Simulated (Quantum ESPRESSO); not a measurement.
A run of Quantum ESPRESSO 7.5 is set up as follows.

The input pw.in:

```
&CONTROL
  calculation = 'vc-relax'
  prefix = 'pwscf'
  outdir = './tmp'
  pseudo_dir = './pseudo'
  tprnfor = .true.
  tstress = .true.
  disk_io = 'low'
  nstep = 40
  forc_conv_thr = 0.0004
  etot_conv_thr = 1d-05
/
&SYSTEM
  ibrav = 0
  nat = 5
  ntyp = 2
  ecutwfc = 70
  nbnd = 15
  input_dft = 'rpbe'
  occupations = 'smearing'
  smearing = 'mv'
  degauss = 0.00183747
  vdw_corr = 'grimme-d3'
  dftd3_version = 3
/
&ELECTRONS
  conv_thr = 1d-09
  electron_maxstep = 120
  mixing_beta = 0.5
  diago_david_ndim = 4
/
&IONS
  ion_dynamics = 'bfgs'
/
&CELL
  cell_dynamics = 'bfgs'
  press = 0
  press_conv_thr = 0.3
/
ATOMIC_SPECIES
H      1.0080 01_H_1_1.0_1.0_pbe_v1.0.upf
Mo    95.9500 42_Mo_14_2.0_2.6_pbe_n_v1.0.upf
CELL_PARAMETERS angstrom
  -2.6945851500    2.6945851500    1.6671007700
   2.6945851500   -2.6945851500    1.6671007700
   2.6945851500    2.6945851500   -1.6671007700
ATOMIC_POSITIONS crystal
H      0.5994948700    0.8010710500    0.4005659200
H      0.8010710500    0.4005051300    0.2015761700
H      0.1989289500    0.5994948700    0.7984238300
H      0.4005051300    0.1989289500    0.5994340800
Mo     0.0000000000    0.0000000000    0.0000000000
K_POINTS automatic
6 6 6 0 0 0
```

Potentials or basis: SPMS 1.0 PBE.

The run is started by

```console
$ OMP_NUM_THREADS=1 pw.x -in pw.in > pw.out
```

Question: What does it give for the space group after relaxing (to 0.05 Å)?

Answer: I4/m (No. 87).

Question: Predict the relaxed cell.

Answer: a = 3.391 Å, b = 3.391 Å, c = 3.391 Å, α = 100.64°, β = 100.64°, γ = 129.12°.

Question: Predict the band gap on the k mesh.

Answer: None (metal or under the smearing width).

Question: Estimate the relaxed volume.

Answer: 5.47 Å³/atom.

Final structure:
```
H Mo
1.0
    -2.16542    2.16542    1.45689
     2.16542   -2.16542    1.45689
     2.16542    2.16542   -1.45689
H Mo
4 1
Direct
  0.61786 0.78427 0.40213
  0.78427 0.38214 0.16641
  0.21573 0.61786 0.83359
  0.38214 0.21573 0.59787
  0.00000 0.00000 0.00000
```

Caveat: the k mesh is coarse (spacing up to 0.37 Å⁻¹), so the values aren't converged; the potentials were made for another functional, which shifts forces and pressure; the volume moved by over 15 % at a fixed basis, so the end points are rough; pairwise dispersion overbinds metals, which lowers pressure and volume.

The RPBE+D3 cell relaxation behind this (5 atoms in its input) needed 12 min on one thread of Intel Xeon Platinum 8488C (Sapphire Rapids). The host was shared, so the time is rough.
